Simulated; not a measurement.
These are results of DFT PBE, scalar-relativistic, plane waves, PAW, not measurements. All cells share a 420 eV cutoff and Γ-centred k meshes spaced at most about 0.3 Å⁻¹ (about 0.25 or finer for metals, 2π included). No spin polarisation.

Each guess is relaxed in cell and atoms at zero pressure, on a coarse mesh first where it starts far from rest and then on a converged one. The steps can't lower the symmetry of the start, but it can rise. Energies are static (0 K, no zero-point motion).

Two unrelaxed guesses for Sb₃As:

A.

```
CELL_PARAMETERS angstrom
3.87471 0.00000 0.00000
0.00000 3.87471 0.00000
0.00000 0.00000 7.48264
ATOMIC_POSITIONS crystal
Sb 0.50000 0.50000 0.23654
Sb 0.50000 0.50000 0.76346
Sb 0.00000 0.00000 0.50000
As 0.00000 0.00000 0.00000
```

B.

```
CELL_PARAMETERS angstrom
3.62359 0.00000 0.00000
-1.81179 3.13812 0.00000
0.00000 0.00000 10.54348
ATOMIC_POSITIONS crystal
Sb 0.33333 0.66667 0.73044
Sb 0.00000 0.00000 0.00000
Sb 0.33333 0.66667 0.26956
As 0.00000 0.00000 0.50000
```

Question: Do they relax into the same structure? If not, which is lower?

Answer: No. B ends lower, by 89 meV/atom. A: P4/mmm at 28.1 Å³/atom → P4/mmm at 25.2 Å³/atom; B: P-6m2 at 30.0 Å³/atom → P-6m2 at 27.7 Å³/atom. Counting Sb atoms around As (those within 1.25 times the shortest such distance or 1.15 times the sum of covalent radii; a plus sign parts nearer from farther groups; the shortest distance is added where it is long for a bond), the end of A has As 8+2 from 3.1 Å and the end of B has As 6. End of A. Conventional cell: a = 3.660 Å, c = 7.512 Å. Sb on a site of symmetry 4mm has 4 As at 3.09 Å, 5 Sb at 3.31–3.37 Å and 4 Sb at 3.66 Å; around Sb on a site of symmetry 4/mmm lie 8 Sb at 3.31 Å, 4 Sb at 3.66 Å and 2 As at 3.76 Å; around As lie 8 Sb at 3.09 Å, 4 As at 3.66 Å and 2 Sb at 3.76 Å. End of B. Conventional cell: a = 4.027 Å, c = 7.881 Å. Sb on a site of symmetry 3m is surrounded by 3 As at 2.98 Å and 3 Sb at 3.12 Å; around Sb on a site of symmetry -6m2 lie 6 Sb at 3.12 Å, 2 As at 3.94 Å and 6 Sb at 4.03 Å; As has 6 Sb at 2.98 Å and 2 Sb at 3.94 Å.

Ends held by symmetry can be saddle points. Even the lowest of the cells shown lies +0.19 eV/atom against the elements. Spin–orbit coupling, which can matter for Sb, is left out. Some candidate types were left out of the draw beforehand, so a known form may be missing.
